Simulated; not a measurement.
# HgO: a single-point run

Wanted: a converged single-point run for HgO, and a check of what comes out. The structure is shown as the input types it. The cell is built on a prototype (rocksalt) and needn't be the phase found in nature.

Computed with an electronic-structure code (density functional or hybrid calculation with the settings of its input, plane waves (as first typed), unless a step's input says otherwise).

2 further runs of the same task are left out: 2 that didn't finish.

### Step 1. The structure to begin with

Symmetry: Fm-3m, No. 225, cubic system. Conventional cell: a = 4.857 Å, b = 4.857 Å, c = 4.857 Å, α = 90.00°, β = 90.00°, γ = 90.00°. Hg (site symmetry m-3m) is surrounded by 6 O at 2.43 Å. O (site symmetry m-3m) is surrounded by 6 Hg at 2.43 Å.

Coordinates:

```cif
data_structure
_symmetry_space_group_name_H-M 'P 1'
_symmetry_Int_Tables_number 1
_cell_length_a 3.4342
_cell_length_b 3.4342
_cell_length_c 3.4342
_cell_angle_alpha 60.000
_cell_angle_beta 60.000
_cell_angle_gamma 60.000
_cell_volume 28.64
loop_
_atom_site_label
_atom_site_type_symbol
_atom_site_fract_x
_atom_site_fract_y
_atom_site_fract_z
_atom_site_occupancy
Hg1 Hg 0.00000 0.00000 0.00000 1
O1 O 0.50000 0.50000 0.50000 1
```

### Step 2. The calculation

Contents of input.yaml:

```yaml
crystal:
  lattice:
    - [0.0, 2.4283474775, 2.4283474775]
    - [2.4283474775, 0.0, 2.4283474775]
    - [2.4283474775, 2.4283474775, 0.0]
  atoms:
    - { symbol: Hg, position: [0.0, 0.0, 0.0] }
    - { symbol: O, position: [0.5, 0.5, 0.5] }
kpoints:
  mp_grid: { grid: [4, 4, 4] }
hamiltonian:
  xc: hse06
scf:
  occupations: { method: gaussian, width: 1.5 }
  n_extra_bands: 4
output:
  forces: true
  stress: true
  eigenvalues: true
```

On the command line:

```
$ dft run input.yaml --threads 4 --pin off --max-ram 3686MiB --backend cpu --events-out ev --progress --plain --runs-dir out
```

What happens when this is run?

The program finished normally, with warnings (filled band counts differ across k points, stress exchange threshold loose, stress scf threshold loose). Its log warns: «output.stress: scf.convergence.dr2_threshold = 1e-7 eV (the SCF's general default) is looser than the 2e-10 eV advised for a printed stress (1e-10 eV for each atom of the ...»

In the input, scf.occupations.method is gaussian; scf.occupations.width is 1.5. The width is far wider than usual, so occupations near the Fermi level are blurred and the entropy term grows.

To check: set scf.occupations.method to fermi_dirac and scf.occupations.width to 0.02.

Of two timed runs behind this (inputs of 2 atoms), the shorter took 3.8 s of wall time and the longer 3.9 s, on 4 threads of Arm Neoverse V1. Among them: HSE06 single point, 3.9 s. The hosts were shared with other jobs. The program was a development build.
